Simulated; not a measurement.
# Is this CdO structure a true minimum?

The cell was reached from a generator's guess, though it ends in a space group that the Crystallography Open Database lists for this formula.

Theory: DFT PBE, scalar-relativistic, plane waves, PAW. Cutoff 420 eV; k points 20×20×20 on the computed 2-atom cell (Γ-centred); Gaussian smearing, width 0.10 eV; no spin polarisation.

The cell below (2 atoms, space group Fm-3m (No. 225)) is relaxed within its symmetry.

```cif
data_structure
_symmetry_space_group_name_H-M 'P 1'
_symmetry_Int_Tables_number 1
_cell_length_a 3.3713
_cell_length_b 3.3713
_cell_length_c 3.3713
_cell_angle_alpha 60.000
_cell_angle_beta 60.000
_cell_angle_gamma 60.000
_cell_volume 27.09
loop_
_atom_site_label
_atom_site_type_symbol
_atom_site_fract_x
_atom_site_fract_y
_atom_site_fract_z
_atom_site_occupancy
Cd1 Cd 0.00000 0.00000 0.00000 1
O1 O 0.50000 0.50000 0.50000 1
```

For the test a repeat of it with 8 atoms (edges 3.37, 5.84, 5.84 Å) was strained at random (σ = 1.5 % a component), the atoms were moved at random (σ = 0.05 Å), and all was relaxed again on a coarse 6×4×4 mesh (in the run’s order of axes) with 0.20 eV smearing, with no symmetry imposed.

The cell is a metal run without spin; a magnetic state may lie lower.

Question: What happens?

Answer: It returns, within 1 meV/atom of the unmoved cell on that mesh and with the same symmetry when read at 0.1 Å (P2_1 at 0.01 Å, so small strains and shifts remain). So it is stable against the distortions that fit this cell and that this random move excites. Modes that don't fit the cell aren't tested.

Wall times, where recorded: PBE single point (8 atoms), 8.8 s; PBE cell relaxation (2 runs, 2 to 8 atoms), 14 s to 2.5 min each. They ran on one thread of Arm Neoverse V1. Launch command: `dft run input.yaml --threads 1 --pin off --max-ram 2560MiB --backend cpu --events-out ev --progress --plain --runs-dir out`. This isn't a like-for-like benchmark. The hosts were shared, and the program was a development build.
